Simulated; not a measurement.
**Is this NiC result the lowest state?**

We look at NiC: a test cell of our own (not relaxed), with 8 atoms per cell.

These are results of DFT, PBE, norm-conserving potentials, plane waves, scalar-relativistic, not measurements.

```yaml
crystal:
  lattice:
    - [4.711178197, 0, 0]
    - [0, 4.711178197, 0]
    - [0, 0, 2.355589098]
  atoms:
    - { symbol: Ni, position: [0.00903329, -0.00163688, 0.01904632], spin: -2 }
    - { symbol: C, position: [0.24120376, 0.24206449, 0.51794884] }
    - { symbol: Ni, position: [0.00886683, 0.49973789, 0.00669418], spin: 2 }
    - { symbol: C, position: [0.24610245, 0.76407688, 0.5244227] }
    - { symbol: Ni, position: [0.49606885, -0.00431882, 0.03081028], spin: 2 }
    - { symbol: C, position: [0.74722938, 0.24500691, 0.5271514] }
    - { symbol: Ni, position: [0.50172016, 0.50353906, 0.02352358], spin: 2 }
    - { symbol: C, position: [0.75503018, 0.75113833, 0.510638] }
hamiltonian:
  xc: pbe
  pseudopotentials: { kind: nc }
kpoints:
  mp_grid: { grid: [1, 1, 1], shift: [0, 0, 0] }
magnetization:
  spin_polarized: true
scf:
  occupations: { method: fermi_dirac }
  lower_state_search: standard
```

Settings in force: cutoff 1400 eV, smearing width 0.1 eV; standard search for lower states.

The run converged after 43 iterations in all: ferromagnetic, site moments Ni1 0.14, C2 0.63, Ni3 0.23, C4 0.63, Ni5 0.18, C6 0.62, Ni7 0.26, C8 0.63 μB, total 3.94 μB per cell.

One k-point is far from converged for this cell: the case tests the SCF and predicts nothing for the material.

Site moments are taken inside atomic spheres and don't add up to the total.

Problem. Would you trust this as the ground state? If a lower solution is known, describe it.

Solution. No lower state turned up: it is the lowest of 2 states reached by 6 converged runs, and the next lies 27.7 meV/atom higher (ferromagnetic, site moments Ni1 0.16, C2 0.24, Ni3 0.25, C4 0.23, Ni5 0.21, Ni7 0.29 μB, total 1.94 μB per cell). That doesn't prove a ground state. Only collinear orders within this cell were tried; the true ground state may need a larger cell. Sign patterns typed on Ni1 Ni3 Ni5 Ni7: +---; other orders that fit weren't typed. No run without spin polarisation was made.

Time and hardware: 6 timed runs behind this (PBE single point; inputs of 8 atoms) took 8.6 to 36 s of wall time each (median 22 s), on 2 threads (processor not recorded). The program was a development build.
